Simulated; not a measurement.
## 5 guesses for CaF and where they end

Computed with DFT PBE, scalar-relativistic, plane waves, PAW. All cells share a 420 eV cutoff and Γ-centred k meshes spaced at most about 0.3 Å⁻¹ (about 0.25 or finer for metals, 2π included). No spin polarisation in the final relaxations.

Each guess was relaxed in cell and atoms at zero pressure, within the symmetry of its start. Temperature and zero-point effects are left out. Coordination counts F atoms around Ca (those within 1.25 times the shortest such distance or 1.15 times the sum of covalent radii; the shortest distance is added where it is long for a bond; a slash parts the counts of unlike sites).

```csv
guess,made from,start group,V start (Å³/atom),end group,V end (Å³/atom),coordination at the end,gap on mesh (eV),E over the lowest end (meV/atom)
1,BaO type,Fm-3m,16.1,?,?,?,?,?
2,random cell,P4/mmm,19.4,P4/mmm,71.6,Ca 2/8 from 4.4 Å,0,895
3,random cell,P4/mmm,18.6,P4/mmm,34.6,Ca 2,0,70
4,random cell,Cmmm,19.3,Cmmm,23.2,Ca 4,0,0
5,ErIr type,Pm-3m,17.7,Pm-3m (caesium chloride),19.2,Ca 8 from 2.9 Å,0,667
```

Guess 1 as it starts:

```cif
data_structure
_symmetry_space_group_name_H-M 'Fm-3m'
_symmetry_Int_Tables_number 225
_cell_length_a 5.0490
_cell_length_b 5.0490
_cell_length_c 5.0490
_cell_angle_alpha 90.000
_cell_angle_beta 90.000
_cell_angle_gamma 90.000
_cell_volume 128.71
loop_
_atom_site_label
_atom_site_type_symbol
_atom_site_symmetry_multiplicity
_atom_site_Wyckoff_symbol
_atom_site_fract_x
_atom_site_fract_y
_atom_site_fract_z
_atom_site_occupancy
Ca1 Ca 4 a 0.00000 0.00000 0.00000 1
F1 F 4 b 0.50000 0.00000 0.00000 1
```

Task: Fill in the missing row: what does this guess relax into, and where does it rank?

Result: It ends in the rock salt type, space group Fm-3m (No. 225), with a = 5.313 Å, 18.7 Å³/atom and no gap. It lies 230 meV/atom over the lowest end, above guess 3 and below guess 5. Counting F atoms around Ca, this end has Ca 6 and the lowest (guess 4) has Ca 4.

```
Ca F
1.0
     0.00000    2.65660    2.65660
     2.65660    0.00000    2.65660
     2.65660    2.65660    0.00000
Ca F
1 1
Direct
  0.00000 0.00000 0.00000
  0.50000 0.50000 0.50000
```

Energies over the elements count from the elements' standard structures at the same level (F₂ as a molecule), with no fitted energy shifts.

Task: Is the lowest end bound against the elements?

Result: Yes: its formation energy is −2.52 eV/atom. Whether it is stable depends on the other phases of the system, which aren't compared here.

Weakly bound directions are ill-defined at this level, which has no dispersion term (P4/mmm at 71.6 Å³/atom), and this can change margins and order among such cells. The zero gap of P4/mmm at 71.6 Å³/atom may come from the functional, which often closes small gaps, or the cell may be a true semimetal. In Cmmm, P4/mmm at 34.6 Å³/atom, Fm-3m, Pm-3m an odd number of electrons in the primitive cell allows no gap without spin; a larger cell or a magnetic state could open one. Cells relaxed within their symmetry can be saddle points. A lower structure may well exist outside this small set. Some candidate types were left out of the draw beforehand, so a known form may be missing.

Time and hardware: 5 of the runs behind this (PBE cell relaxation; inputs of 2 to 4 atoms) took 5.2 to 50 s of wall time each (median 19 s), on one thread of AMD EPYC 9R14 (Zen 4). Launch command: `dft run input.yaml --threads 1 --pin off --max-ram 2560MiB --backend cpu --events-out ev --progress --plain --runs-dir out`. The hosts were shared with other jobs. The program was a development build.
